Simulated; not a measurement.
Level of theory: DFT PBE, scalar-relativistic, plane waves, PAW. Settings: cutoff 420 eV, Γ-centred meshes spaced at most about 0.3 Å⁻¹, and about 0.25 Å⁻¹ or finer for metals (2π included), Gaussian smearing. No spin polarisation.

All energies are static (0 K, no zero-point motion).

Two relaxed structures of Mg3CdS2:

A.

```
CELL_PARAMETERS angstrom
6.53987 0.00000 0.00000
-3.26994 5.66370 0.00000
0.00000 0.00000 3.58110
ATOMIC_POSITIONS crystal
Mg 0.00000 0.50000 0.00000
Mg 0.50000 0.00000 0.00000
Mg 0.50000 0.50000 0.00000
Cd 0.00000 0.00000 0.00000
S 0.66667 0.33333 0.50000
S 0.33333 0.66667 0.50000
```

B.

```
CELL_PARAMETERS angstrom
6.67611 0.00000 0.00000
-3.33805 5.78168 0.00000
0.00000 0.00000 3.46400
ATOMIC_POSITIONS crystal
Mg 0.00000 0.50000 0.50000
Mg 0.50000 0.50000 0.50000
Mg 0.50000 0.00000 0.50000
Cd 0.00000 0.00000 0.00000
S 0.66667 0.33333 0.00000
S 0.33333 0.66667 0.00000
```

Question: Which would you expect to be lower, and how large is the difference?

Answer: A is lower, by 58 meV/atom. A has space group P6/mmm (No. 191), 22.1 Å³/atom and no gap on its mesh; B has space group P6/mmm (No. 191), 22.3 Å³/atom and no gap. Counting S atoms around Cd and Mg (those within 1.25 times the shortest such distance or 1.15 times the sum of covalent radii; the shortest distance is added where it is long for a bond), A has Mg 4, Cd 12 from 4.2 Å and B has Mg 4, Cd 6 from 3.9 Å. Both come from invented guesses.

Cells relaxed within their symmetry can be saddle points.
